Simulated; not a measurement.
## Kick test of a cell of Cs2PdCl4

The cell was found from a structure generator's guess, not taken from experiment.

Theory: DFT PBE, scalar-relativistic, plane waves, PAW. Plane waves to 420 eV, a k mesh through Γ of 6×6×6 on the computed 7-atom cell and Gaussian smearing (0.02 eV); no spin polarisation.

The cell below (7 atoms, space group C2/m (No. 12)) is relaxed within its symmetry.

```
Cs Pd Cl
1.0
     6.19639   -3.64514   -0.13595
     6.19639    3.64514   -0.13595
    -0.51288    0.00000    5.89609
Cs Pd Cl
2 1 4
Direct
  0.35402 0.35402 0.26246
  0.64598 0.64598 0.73754
  0.00000 0.00000 0.00000
  0.12660 0.67379 0.79157
  0.32621 0.87340 0.20843
  0.87340 0.32621 0.20843
  0.67379 0.12660 0.79157
```

For the test it was strained at random (σ = 1.5 % a component), the atoms were moved at random (σ = 0.10 Å), and all was relaxed again on a coarse 2×2×2 mesh (in the run’s order of axes) with 0.10 eV smearing, with no symmetry imposed.

Q: What happens?

A: It returns, within 1 meV/atom of the unmoved cell on that mesh and with the same symmetry when read at 0.1 Å (P-1 at 0.01 Å, so small strains and shifts remain). No instability shows in this cell; modes of other wave vectors, which need another repeat, aren't tested.

Wall times with 7 atoms in the input, where recorded: PBE single point, 2.8 s; PBE cell relaxation (2 runs), 21 to 71 s each. They ran on one thread of Arm Neoverse V2. Each time covers all that its run computed. The hosts were shared, so the times are rough. The program was a development build.
